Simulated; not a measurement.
## Two states of EuMn2P2

```
CELL_PARAMETERS angstrom
2.08828 3.63773 0.00078
-2.10406 3.64684 0.00541
-0.00786 0.00607 7.12242
ATOMIC_POSITIONS crystal
Eu 0.03340 0.98482 0.01058
P 0.39646 0.29719 0.27058
P 0.65430 0.71672 0.74960
Mn 0.35126 0.24717 0.63656
Mn 0.70203 0.71810 0.33057
```

Method: PBE, with U = 4.62 eV and J = 0.65 eV on Eu f (all-electron-ortho-atomic projectors); PAW, plane waves to 420 eV, 5×5×3 (shifted by 0, 0, 0.5 steps) mesh, fermi-dirac occupations (width 0.1 eV), atoms fixed.

State A: Eu1 up, Mn4 up, Mn5 down (collinear spin). State B: Eu1 up, Mn4 down, Mn5 up (collinear spin).

Q: Which state is lower, and how do they differ?

A: State A is lower by 10.2 meV an atom at zero smearing.

| state | free energy (meV/atom) | largest moment in a small sphere (μB) | net moment (μB/cell) | gap on mesh (eV) | pressure (GPa) | largest force (eV/Å) |
| --- | --- | --- | --- | --- | --- | --- |
| A | 0.0 | 6.78 | 7.03 | metal | -0.6 | 3.68 |
| B | 9.9 | 6.79 | 7.00 | metal | -0.5 | 3.65 |

Origin: a strained cell with displaced atoms, so it need not be a known compound. Caveats: the k mesh is coarse if the cell is a metal; atoms or cell far from equilibrium.

Of two timed runs behind this (inputs of 5 atoms), the shorter took 63 s of wall time and the longer 69 s, on one thread (processor not recorded). The program was a development build.
